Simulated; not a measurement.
# Co chain started as a dimerised line: one chain at several levels of theory

Wanted: the relaxed geometry and the open channels of the Co chain started as a dimerised line, by several methods.

Program: an electronic-structure code. Level of theory: DFT PBE, plane waves, PAW; relaxation of a chain's period, in the first sound run; inputs show where later runs differ. Results are calculated unless marked as measured.

### Step 1. Set-up

The cell holds 2 atoms: 2 Co. Its edges and angles: a = 7.500 Å, b = 7.500 Å, c = 4.788 Å, α = 90.0°, β = 90.0°, γ = 90.0°. Vacuum lies along a and b. The structure's axis is c.

### Step 2. Relaxation of atoms and period, level PBE, cutoff 420 eV

Band widths follow the bond lengths, so the chain is relaxed first. The atoms and the third cell vector are free; the box across stays fixed as vacuum. Moments are seeded so that a magnetic state can form if it lies lower. A Fermi-Dirac smearing is set since the result may be a metal. The pressure printed is a third of the stress's trace over the whole box, vacuum included; only the stress along the axis is relaxed.

Input file input.yaml:

```yaml
crystal:
  lattice:
    - [7.5, 0.0, 0.0]
    - [0.0, 7.5, 0.0]
    - [0.0, 0.0, 4.788]
  atoms:
    - { symbol: Co, position: [0.5, 0.5, 0.0], spin: 2.0 }
    - { symbol: Co, position: [0.5, 0.5, 0.45], spin: 2.0 }
magnetization:
  spin_polarized: true
kpoints:
  mp_grid: { grid: [1, 1, 17] }
scf:
  occupations: { method: fermi_dirac, width: 0.05 }
hamiltonian:
  xc: pbe
relax:
  cell: { fix: [a, b, alpha, beta, gamma] }
  max_steps: 60
```

On the command line:

```bash
dft run input.yaml --threads 4 --pin off --max-ram 8192MiB --backend cpu --events-out ev --progress --plain --runs-dir out
```

Numbers of over 12 decimals in the logs are rounded to 6 here.

What it wrote:

```text
Engine: dft, aarch64-unknown-linux-gnu
Pseudopotentials: kind: paw
Pseudopotential: Co, paw, valence charge 17, recommended cutoff 420 eV (normal), Co.paw
Functional definition: PBE
  parameter kappa = 0.804
  parameter beta = 0.066725
  exchange = pbe_x(kappa = kappa, mu = beta*pi^2/3)
  correlation = pbe_c(beta = beta)
Crystal: 2 atoms, lattice volume = 269.325 Å³
Basis set: ecut = 420 eV, 5249 PW (Γ), exchange–correlation on 108×108×72 points (8 copies of the dense FFT grid, shifted against one another)
Bands: 23, of which v1, the nominal top of the filled ones, is band 17 counted from 1 (16 counted from 0)
Symmetry: 16 space group operations
Space group: P4/mmm (ITA 123), of the structure as read, at distance tolerance 6.5e-5 Å
Magnetic group: BNS 123.339 (UNI 999), of the structure as read, at distance tolerance 6.5e-5 Å
k-points: 9 of 17
Non-local potential: Co, projectors of the file, l = 0: 3, l = 1: 2, l = 2: 3, l = 3: 1
PAW form: soft (Blöchl's): semilocal exchange-correlation on the pseudo side does not see the compensation charge
PAW one-centre angular grid: Co, 590 points (default); XC on 64 Gauss nodes
Initial density: superposition of atomic densities (neutral atoms: chi_scale 0, normalization atom)
Starting moments: Σ|m| = 4 μB on 2 of 2 sites
Initial wavefunctions: pseudopotential atomic-orbital guess
Functional: x = pbe(κ = 0.804, μ = 0.219515), c = pbe(β = 0.066725)
SCF iter   1: F=—  HF=-10243.773578 eV  |F-HF|=—  |Δ(HF+E_count)|=         —  Δρ=3.53e-2 (↑3.53e-2 ↓8.31e-3)  dr2=3.40e0  dr2_m=8.94e-1  M=4.707 μB ∫|m|=4.747 μB  β_m=0.30  ethr=3.10e-3  ⟨swp⟩=7.3  Hψ=2061  notcnv=0
Mixer restart at iter 1: flushing history
preconditioner: auto → LDOS  [metal: Δε(μ)=0.026 eV  Ē_g=3.747 eV  σ=0.050 eV  W_gap=0.13  n_scr=38 (ndim 8)  ℏωp=9.6 eV  f_vac=0.694  D(μ)=6.41/eV (n_scr^D=38)]
spin=Collinear: LDOS preconditioning applied to the charge; magnetization (m = ρ↑ − ρ↓) channel mixes plain (no charge-response kernel on spin).
SCF iter   2: F=—  HF=-10244.603445 eV  |F-HF|=—  |Δ(HF+E_count)|=   8.30e-1  Δρ=1.92e-2 (↑1.92e-2 ↓1.05e-2)  dr2=7.53e-1  dr2_m=4.90e-1  M=4.733 μB ∫|m|=4.802 μB  β_m=0.49  ethr=3.10e-3  ⟨swp⟩=3.0  Hψ=870  notcnv=0
SCF iter   3: F=—  HF=-10245.591845 eV  |F-HF|=—  |Δ(HF+E_count)|=   9.88e-1  Δρ=4.26e-3 (↑4.26e-3 ↓2.90e-3)  dr2=2.38e-2  dr2_m=2.77e-2  M=4.705 μB ∫|m|=4.819 μB  β_m=0.56  ethr=2.22e-3  ⟨swp⟩=3.0  Hψ=801  notcnv=0
SCF iter   4: F=—  HF=-10245.745479 eV  |F-HF|=—  |Δ(HF+E_count)|=         —  Δρ=1.70e-3 (↑1.35e-3 ↓1.70e-3)  dr2=1.21e-2  dr2_m=6.91e-4  M=4.686 μB ∫|m|=4.832 μB  β_m=0.56  ethr=6.99e-5  ⟨swp⟩=3.6  Hψ=924  notcnv=0
Mixer restart at iter 4: flushing history
SCF iter   5: F=—  HF=-10245.747186 eV  |F-HF|=—  |Δ(HF+E_count)|=   1.71e-3  Δρ=7.58e-4 (↑5.43e-4 ↓7.58e-4)  dr2=6.92e-4  dr2_m=8.22e-4  M=4.649 μB ∫|m|=4.806 μB  β_m=0.56  ethr=3.56e-5  ⟨swp⟩=2.0  Hψ=709  notcnv=0
SCF iter   6: F=—  HF=-10245.750290 eV  |F-HF|=—  |Δ(HF+E_count)|=   3.10e-3  Δρ=6.59e-4 (↑6.59e-4 ↓3.42e-4)  dr2=7.28e-4  dr2_m=4.03e-4  M=4.645 μB ∫|m|=4.808 μB  β_m=0.45  ethr=2.04e-6  ⟨swp⟩=2.0  Hψ=794  notcnv=0
SCF iter   7: F=—  HF=-10245.751322 eV  |F-HF|=—  |Δ(HF+E_count)|=   1.03e-3  Δρ=4.56e-4 (↑1.50e-4 ↓4.56e-4)  dr2=2.19e-4  dr2_m=1.85e-4  M=4.623 μB ∫|m|=4.795 μB  β_m=0.61  ethr=2.04e-6  ⟨swp⟩=2.0  Hψ=674  notcnv=0
SCF iter   8: F=—  HF=-10245.751557 eV  |F-HF|=—  |Δ(HF+E_count)|=   2.36e-4  Δρ=1.16e-4 (↑1.02e-4 ↓1.16e-4)  dr2=1.04e-4  dr2_m=8.60e-7  M=4.618 μB ∫|m|=4.795 μB  β_m=0.49  ethr=6.44e-7  ⟨swp⟩=2.0  Hψ=672  notcnv=0
SCF iter   9: F=—  HF=-10245.751533 eV  |F-HF|=—  |Δ(HF+E_count)|=   2.46e-5  Δρ=3.82e-5 (↑3.82e-5 ↓3.58e-5)  dr2=6.82e-6  dr2_m=8.60e-7  M=4.619 μB ∫|m|=4.796 μB  β_m=0.58  ethr=3.07e-7  ⟨swp⟩=2.2  Hψ=589  notcnv=0
SCF iter  10: F=—  HF=-10245.751517 eV  |F-HF|=—  |Δ(HF+E_count)|=   1.61e-5  Δρ=3.74e-5 (↑5.80e-6 ↓3.74e-5)  dr2=1.17e-6  dr2_m=9.02e-7  M=4.620 μB ∫|m|=4.797 μB  β_m=0.79  ethr=2.01e-8  ⟨swp⟩=2.0  Hψ=629  notcnv=0
SCF iter  11: F=—  HF=-10245.751522 eV  |F-HF|=—  |Δ(HF+E_count)|=   5.08e-6  Δρ=3.34e-5 (↑4.19e-6 ↓3.34e-5)  dr2=4.30e-7  dr2_m=7.38e-7  M=4.621 μB ∫|m|=4.798 μB  β_m=0.89  ethr=3.45e-9  ⟨swp⟩=2.1  Hψ=752  notcnv=0
SCF iter  12: F=—  HF=-10245.751525 eV  |F-HF|=—  |Δ(HF+E_count)|=   3.18e-6  Δρ=4.08e-5 (↑4.88e-6 ↓4.08e-5)  dr2=7.48e-7  dr2_m=1.10e-6  M=4.621 μB ∫|m|=4.798 μB  β_m=0.69  ethr=1.27e-9  ⟨swp⟩=2.0  Hψ=816  notcnv=0
SCF iter  13: F=-10245.751536 eV  HF=-10245.751534 eV  |F-HF|=1.98e-6  |Δ(HF+E_count)|=   9.47e-6  Δρ=4.85e-5 (↑3.09e-6 ↓4.85e-5)  dr2=1.02e-6  dr2_m=1.51e-6  M=4.621 μB ∫|m|=4.798 μB  β_m=0.48  ethr=1.27e-9  ⟨swp⟩=2.3  Hψ=824  notcnv=0
SCF iter  14: F=-10245.751552 eV  HF=-10245.751549 eV  |F-HF|=3.25e-6  |Δ(HF+E_count)|=   1.41e-5  Δρ=5.86e-5 (↑4.96e-6 ↓5.86e-5)  dr2=1.31e-6  dr2_m=2.26e-6  M=4.621 μB ∫|m|=4.799 μB  β_m=0.63  ethr=1.27e-9  ⟨swp⟩=2.0  Hψ=749  notcnv=0
SCF iter  15: F=-10245.751590 eV  HF=-10245.751585 eV  |F-HF|=5.33e-6  |Δ(HF+E_count)|=   3.66e-5  Δρ=7.85e-5 (↑3.63e-6 ↓7.85e-5)  dr2=2.67e-6  dr2_m=3.94e-6  M=4.621 μB ∫|m|=4.798 μB  β_m=0.75  ethr=1.27e-9  ⟨swp⟩=3.3  Hψ=872  notcnv=0
SCF iter  16: F=-10245.751687 eV  HF=-10245.751678 eV  |F-HF|=8.99e-6  |Δ(HF+E_count)|=   9.26e-5  Δρ=1.06e-4 (↑4.69e-6 ↓1.06e-4)  dr2=5.87e-6  dr2_m=7.21e-6  M=4.620 μB ∫|m|=4.798 μB  β_m=1.00  ethr=1.27e-9  ⟨swp⟩=3.0  Hψ=1001  notcnv=0
SCF iter  17: F=-10245.751833 eV  HF=-10245.751805 eV  |F-HF|=2.73e-5  |Δ(HF+E_count)|=   1.28e-4  Δρ=2.45e-4 (↑1.28e-5 ↓2.45e-4)  dr2=4.97e-5  dr2_m=3.82e-5  M=4.618 μB ∫|m|=4.796 μB  β_m=1.00  ethr=1.27e-9  ⟨swp⟩=3.0  Hψ=1028  notcnv=0
SCF iter  18: F=-10245.751826 eV  HF=-10245.751770 eV  |F-HF|=5.69e-5  |Δ(HF+E_count)|=   3.57e-5  Δρ=3.99e-4 (↑1.78e-5 ↓3.99e-4)  dr2=1.35e-4  dr2_m=9.89e-5  M=4.616 μB ∫|m|=4.795 μB  β_m=0.95  ethr=1.27e-9  ⟨swp⟩=3.4  Hψ=1121  notcnv=0  recentre
SCF iter  19: F=-10245.751846 eV  HF=-10245.751826 eV  |F-HF|=2.03e-5  |Δ(HF+E_count)|=   5.66e-5  Δρ=2.22e-4 (↑1.16e-5 ↓2.22e-4)  dr2=4.12e-5  dr2_m=3.07e-5  M=4.618 μB ∫|m|=4.797 μB  β_m=0.27  ethr=1.27e-9  ⟨swp⟩=3.1  Hψ=1087  notcnv=0
SCF iter  20: F=-10245.751808 eV  HF=-10245.751779 eV  |F-HF|=2.84e-5  |Δ(HF+E_count)|=   4.67e-5  Δρ=1.88e-4 (↑1.83e-5 ↓1.88e-4)  dr2=2.62e-5  dr2_m=2.28e-5  M=4.621 μB ∫|m|=4.800 μB  β_m=0.98  ethr=1.27e-9  ⟨swp⟩=3.4  Hψ=1179  notcnv=0  recentre
[...]
relax step   4: F+E_penalty+E_count = -10245.97246471 eV  Δ(F+E_penalty+E_count) = -9.386e-4 eV  max|allowed force component| = 5.766e-3 eV/Å  Δτ_max = 0.0214 Å  P = +0.035 GPa  Ω = 242.291 Å³  energy of the carried Pulay correction = +2.614e-3 eV  fix = [a, b, alpha, beta, gamma]  reactions: a -0.141, b -0.141 GPa  (8 SCF iters, dr2 threshold 2.00e-7 eV, accepted)
[...]
relax step   5: F+E_penalty+E_count = -10245.97485216 eV  Δ(F+E_penalty+E_count) = -2.387e-3 eV  max|allowed force component| = 2.662e-3 eV/Å  Δτ_max = 0.0166 Å  P = -0.110 GPa  Ω = 244.701 Å³  energy of the carried Pulay correction = +2.370e-3 eV  fix = [a, b, alpha, beta, gamma]  reactions: a -0.141, b -0.141 GPa  (9 SCF iters, dr2 threshold 2.00e-7 eV, accepted)
[...]
relax step   6: F+E_penalty+E_count = -10245.97490781 eV  Δ(F+E_penalty+E_count) = -5.565e-5 eV  max|allowed force component| = 3.002e-3 eV/Å  Δτ_max = 0.0014 Å  P = -0.097 GPa  Ω = 244.472 Å³  energy of the carried Pulay correction = +2.393e-3 eV  fix = [a, b, alpha, beta, gamma]  reactions: a -0.141, b -0.141 GPa  (11 SCF iters, accepted)
[...]
relax step   7: F+E_penalty+E_count = -10245.97491051 eV  Δ(F+E_penalty+E_count) = -2.705e-6 eV  max|allowed force component| = 2.194e-3 eV/Å  Δτ_max = 0.0001 Å  P = -0.096 GPa  Ω = 244.455 Å³  energy of the carried Pulay correction = +2.394e-3 eV  fix = [a, b, alpha, beta, gamma]  reactions: a -0.141, b -0.141 GPa  (8 SCF iters, accepted)
Basis set: ecut = 420 eV, 4823 PW (Γ), exchange–correlation on 108×108×60 points (8 copies of the dense FFT grid, shifted against one another)
Initial wavefunctions: pseudopotential atomic-orbital guess (no wavefunctions were taken with the density)
iter 1 solved again at ethr=2.74e-7 eV; its pass at ethr=3.10e-3 eV (dr2=9.30e-5 eV) is discarded
SCF iter   1: F=—  HF=-10245.972832 eV  |F-HF|=—  |Δ(HF+E_count)|=         —  Δρ=9.81e-5 (↑7.10e-5 ↓9.81e-5)  dr2=1.05e-5  dr2_m=1.50e-6  M=4.459 μB ∫|m|=4.553 μB  β_m=0.65  ethr=2.74e-7  ⟨swp⟩=3.0  Hψ=3082  notcnv=0
preconditioner: auto → Resta (q_TF=auto, 1.964 Å⁻¹)  ε∞=6.9  [insulator: Δε(μ)=0.130 eV  Ē_g=4.147 eV  σ=0.050 eV  W_gap=0.56  n_scr=38 (ndim 8)  ℏωp=10.1 eV  f_vac=0.721  D(μ)=4.00/eV (n_scr^D=22)  ε∞_Penn≈6.9  vacuum switching on, ρ_ref=1.2e-3 e/Å³]
spin=Collinear: Resta preconditioning applied to the charge; magnetization (m = ρ↑ − ρ↓) channel mixes plain (no charge-response kernel on spin).
SCF iter   2: F=—  HF=-10245.972645 eV  |F-HF|=—  |Δ(HF+E_count)|=   1.87e-4  Δρ=3.62e-5 (↑2.48e-5 ↓3.62e-5)  dr2=2.13e-6  dr2_m=1.06e-7  M=4.459 μB ∫|m|=4.553 μB  β_m=0.63  ethr=3.09e-8  ⟨swp⟩=2.6  Hψ=721  notcnv=0
SCF iter   3: F=—  HF=-10245.972646 eV  |F-HF|=—  |Δ(HF+E_count)|=   5.15e-7  Δρ=2.29e-5 (↑1.56e-5 ↓2.29e-5)  dr2=1.73e-6  dr2_m=3.42e-8  M=4.459 μB ∫|m|=4.552 μB  β_m=0.51  ethr=6.27e-9  ⟨swp⟩=2.0  Hψ=574  notcnv=0
SCF iter   4: F=—  HF=-10245.972646 eV  |F-HF|=—  |Δ(HF+E_count)|=   4.78e-7  Δρ=1.17e-5 (↑2.92e-6 ↓1.17e-5)  dr2=1.74e-7  dr2_m=6.37e-8  M=4.459 μB ∫|m|=4.552 μB  β_m=0.76  ethr=5.09e-9  ⟨swp⟩=2.1  Hψ=571  notcnv=0
SCF iter   5: F=—  HF=-10245.972648 eV  |F-HF|=—  |Δ(HF+E_count)|=   1.25e-6  Δρ=4.11e-6 (↑4.11e-6 ↓3.56e-6)  dr2=1.29e-8  dr2_m=2.72e-8  M=4.458 μB ∫|m|=4.552 μB  β_m=0.88  ethr=5.11e-10  ⟨swp⟩=2.0  Hψ=728  notcnv=0
SCF iter   6: F=—  HF=-10245.972648 eV  |F-HF|=—  |Δ(HF+E_count)|=   4.39e-8  Δρ=1.99e-6 (↑6.97e-7 ↓1.99e-6)  dr2=4.99e-9  dr2_m=3.77e-9  M=4.458 μB ∫|m|=4.552 μB  β_m=0.91  ethr=3.80e-11  ⟨swp⟩=2.0  Hψ=720  notcnv=0
SCF iter   7: F=—  HF=-10245.972648 eV  |F-HF|=—  |Δ(HF+E_count)|=   1.85e-8  Δρ=3.74e-7 (↑2.34e-7 ↓3.74e-7)  dr2=6.63e-10  dr2_m=1.55e-11  M=4.458 μB ∫|m|=4.552 μB  β_m=0.95  ethr=1.47e-11  ⟨swp⟩=2.6  Hψ=716  notcnv=0
SCF iter   8: F=—  HF=-10245.972648 eV  |F-HF|=—  |Δ(HF+E_count)|=  6.06e-10  Δρ=4.90e-8 (↑4.90e-8 ↓4.21e-8)  dr2=4.51e-11  dr2_m=1.21e-12  M=4.458 μB ∫|m|=4.552 μB  β_m=0.98  ethr=1.95e-12  ⟨swp⟩=2.0  Hψ=575  notcnv=0
SCF iter   9: F=—  HF=-10245.972648 eV  |F-HF|=—  |Δ(HF+E_count)|=  7.09e-11  Δρ=3.58e-8 (↑3.58e-8 ↓2.41e-8)  dr2=6.43e-12  dr2_m=2.71e-13  M=4.458 μB ∫|m|=4.552 μB  β_m=0.99  ethr=1.00e-12  ⟨swp⟩=2.0  Hψ=434  notcnv=0
SCF iter  10: F=-10245.972648 eV  HF=-10245.972648 eV  |F-HF|=1.46e-11  |Δ(HF+E_count)|=  1.09e-11  Δρ=5.58e-8 (↑1.45e-8 ↓5.58e-8)  dr2=8.62e-12  dr2_m=1.06e-12  M=4.458 μB ∫|m|=4.552 μB  ethr=1.00e-12  ⟨swp⟩=4.0  Hψ=1660  notcnv=0
SCF 8 converged in 10 iterations: F = -10245.972648 eV  dr2 = 8.62e-12
relax step   8: F+E_penalty+E_count = -10245.97264762 eV  Δ(F+E_penalty+E_count) = +2.263e-3 eV  max|allowed force component| = 1.765e-3 eV/Å  Δτ_max = 0.0000 Å  P = -0.096 GPa  Ω = 244.455 Å³  fix = [a, b, alpha, beta, gamma]  reactions: a -0.141, b -0.141 GPa  stress off target by 6.27e-3 GPa on what of the cell is left free  SCF on the basis re-selected at this cell (its energy is not comparable with the rows above)  (10 SCF iters)
basis re-selected at this cell: Δ(F+E_penalty+E_count) = +2.263e-3 eV, ΔP = -0.001 GPa vs the last step (what re-selecting the basis moved, of the pressure what is left beyond the Pulay correction that the steps carried, after the strain that the cell walked since its last selection, with what the two solves' SCF thresholds leave and, on support functions, any second-order correction that the steps lacked; it is no measure of the basis error at this ecutwfc). The dense FFT grid was sized anew with the basis: this SCF ran on 54×54×30 points, the steps before it on 54×54×36, so part of this shift can come from that change (see relax.cell in the input reference). [rest of the remark cut]
SCF converged after 10 iterations
Magnetization: 4.4582 μB (19.2291 up, 14.7709 down)
Absolute magnetization: 4.5522 μB (∫|ρ↑−ρ↓|, with the PAW one-centre terms)
Spin contamination: 0.0313 ħ² per cell (⟨S²⟩ above its minimum at these occupations)
Per-site moments (μB) at R_I (Å): [(2.041995, 0.864845), (2.041995, 0.864845)]
Free energy (F): -10245.972648 eV
Harris-Foulkes:  -10245.972648 eV  (|F-HF|=1.46e-11)
Internal energy: -10245.936887 eV  (E = F + TS)
E sigma→0 (E₀):  -10245.954767 eV
Entropy (-TS):   -0.035761 eV (-17.880 meV/atom)
Fermi energy:    -2.470572 eV
--- Per-component energies (eV) ---
  E_band       = -1192.708697
  E_kinetic    = 902.313748
  E_local      = -14395.552235  (includes V_loc(G=0)·N_el)
  E_nonlocal   = 928.024314
  E_hartree    = 6387.745493
  E_xc         = -309.059867
  E_vxc        = -397.912567  (∫ρ·V_xc dr)
  E_paw        = -3045.668964  (= ΣΔE_a)
  E_vpaw       = -1005.072680  (= ΣTr[D̂ρ^β])
  E_aug_tail   = 0.000159  (compensation charges beyond the density's cutoff)
  E_ewald      = -713.739536
  E_smearing   = -0.035761  (= −TS)
  E_closure    = -0.000000  (closes the sum)
  Σ components = -10245.972648   (vs F -10245.972648, Δ=0.00e0)
--- Forces (eV/Å), atoms counted from 1 ---
  atom   1  Co    -0.00000000    -0.00000000     0.00176503
  atom   2  Co    -0.00000000    -0.00000000    -0.00176503
  max |Σ_I F_I| component: 2.22e-27 eV/Å
--- Stress (GPa, compression-positive) ---
       -0.141003      -0.000000      -0.000000
       -0.000000      -0.141003      -0.000000
       -0.000000      -0.000000      -0.006275
  P = ⅓ Tr σ = -0.0961 GPa (-0.961 kbar)
--- Relaxed structure (7 steps of the walk, 7 accepted, 1 SCFs on fresh bases) ---
  F+E_penalty+E_count = -10245.97264762 eV   max|allowed force component| = 1.765e-3 eV/Å   (the final SCF, on the basis selected at the relaxed cell)
  cell:  # Å, volume = 244.4552 Å³
    - [7.5, 0.0, 0.0]
    - [0.0, 7.5, 0.0]
    - [0.0, 0.0, 4.345870]
  atoms:
    - { symbol: Co, position: [0.5, 0.5, -0.016217] }
    - { symbol: Co, position: [0.5, 0.5, 0.466217] }
```

Wall time 16 s (4 threads of Arm Neoverse V2, shared host); peak memory 0.58 GiB.

Relaxation path:

```tsv
step	energy less that of the first step (eV)	largest force component (eV/Å)	pressure (GPa)	volume (Å³)
1	0.0000	0.6448	-0.98	269.32
2	-0.1226	0.1974	-0.72	260.22
3	-0.2196	0.0397	-0.25	246.80
4	-0.2206	0.0058	0.04	242.29
5	-0.2230	0.0027	-0.11	244.70
6	-0.2230	0.0030	-0.10	244.47
7	-0.2230	0.0022	-0.10	244.46
8*	-0.2207	0.0018	-0.10	244.46
```

Relaxation steps marked * repeat the geometry before them on a plane-wave basis chosen anew for their cell, so energy and pressure can jump there.

Forces are held to the 16 operations that the run works with; a distortion that breaks them can't arise in this run.

```tsv
cell as run	before	after	change
c (Å)	4.788	4.346	-9.2 %
```

The atoms that moved most (Å, along periodic axes as changes of fractional coordinates times the final cell, across vacuum about the mean position):

```tsv
atom	dx	dy	dz	length
Co1	0.000	0.000	-0.070	0.070
Co2	0.000	0.000	0.070	0.070
```

The relaxed structure:

```xyz
2
Lattice="7.5000 0.0000 0.0000 0.0000 7.5000 0.0000 0.0000 0.0000 4.3459" Properties=species:S:1:pos:R:3
Co    3.7500    3.7500   -0.0705
Co    3.7500    3.7500    2.0261
```

This step gave:

| Item | Value |
| --- | --- |
| energy at zero smearing | -10245.9548 eV |
| total moment | 4.458 μB |
| absolute moment | 4.552 μB |
| cell length along the wire | 4.346 Å |

Site moment by atom:

```tsv
atom	site moment (μB)
Co1	2.04
Co2	2.04
```

The cell's length comes to 4.346 Å with an absolute moment of 4.55 μB a cell.

(Part 1 of 4 ends here.)

[Logs are printed without paths, hosts, clocks, repeated set-up lines and the standing remarks that a program may print on its own settings, such as how far it seeks lower states.]

[Hosts, paths, dates, database ids (printed as entryN), source tags and the programs' standing remarks are cut or masked in the printed files.]
